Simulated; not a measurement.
## Could SiSnGe2 exist in this structure?

Plane-wave DFT with scalar-relativistic PAW potentials. The crystal relaxes under PBE to P-4m2 with a = 4.160 Å, c = 5.937 Å, 25.68 Å³/atom. No spin polarisation. The structure is a made-up candidate, not known to be the stable one.

```
Si Sn Ge
1.0
     4.15960    0.00000    0.00000
     0.00000    4.15960    0.00000
     0.00000    0.00000    5.93736
Si Sn Ge
1 1 2
Direct
  0.00000 0.00000 0.00000
  0.50000 0.50000 0.50000
  0.50000 0.00000 0.77461
  0.00000 0.50000 0.22539
```

Question: Test it against the elements, against displacements at the zone centre and against strain.

Answer:
- Energy over the elements: 0.074 eV/atom (PBE, standard states in the same functional, gases uncorrected)
- Optical modes at Γ: all 9 real, 70 to 351 cm⁻¹ (PBE, no gap at this level, so no LO-TO term)
- Least eigenvalue of the elastic tensor: 28 GPa (PBE, smearing 0.15 eV on a cell relaxed with it; where the run has no gap this value hangs on mesh and smearing)

It fails: it lies above its elements. It is a local minimum against these distortions, so it could at most be metastable.

Run times: 6 timed runs behind this took 1.4 s to 19 min of wall time each (median 19 s), on 1 to 2 threads of Arm Neoverse V1 or Intel Xeon 6975P-C (Granite Rapids), where recorded. Some hosts were shared with other jobs. The program was a development build.
